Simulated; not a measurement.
Below is a relaxed structure of Be2TeS2. The cell was found from a structure generator's guess, not taken from experiment.

Computed with DFT PBE+D3(BJ), scalar-relativistic, plane waves, PAW. Cutoff 420 eV, Γ-centred mesh, Gaussian smearing, no spin polarisation.

```
Be Te S
1.0
     3.29305    0.00000    0.00000
     0.00000    3.29305    0.00000
     0.00000    0.00000    9.85892
Be Te S
2 1 2
Cartesian
  0.0000 0.0000 0.0000
  1.6465 1.6465 0.0000
  1.6465 1.6465 4.9295
  1.6465 0.0000 8.5889
  0.0000 1.6465 1.2700
```

Formation energies are uncorrected and refer to the elements' standard structures at the same level.

(1) What space group does it have?

(2) How far does it lie from the elements in energy?

(3) Is it a metal?

## Answers

(1) P-4m2 (No. 115). Conventional cell: a = 3.293 Å, c = 9.859 Å. Be on its first site is surrounded by 4 S at 2.08 Å and 4 Be at 2.33 Å; Be on its second site has 4 S at 2.08 Å and 4 Be at 2.33 Å; Te has 4 Te at 3.29 Å; around S lie 4 Be at 2.08 Å.

(2) −0.57 eV/atom. It lies below the elements, which doesn't yet make it stable against other compounds or structures.

(3) Yes, bands cross the Fermi level on the 12×12×4 mesh.

The last run used a 12×12×4 mesh (in the run's order of axes) for its 5-atom cell and Gaussian smearing of 0.10 eV. These runs have no spin–orbit coupling, which can matter for Te. Symmetry constrained the relaxation, so the result can be a saddle point.

Wall times with 5 atoms in the input, where recorded: PBE+D3(BJ) single point, 4 s; PBE+D3(BJ) cell relaxation (2 runs), 21 to 69 s each. They ran on one thread of Arm Neoverse V2. Launch command: `dft run input.yaml --threads 1 --pin off --max-ram 2048MiB --backend cpu --events-out ev --progress --plain --runs-dir out`. This isn't a like-for-like benchmark. The hosts were shared, so the times are rough. The program was a development build.
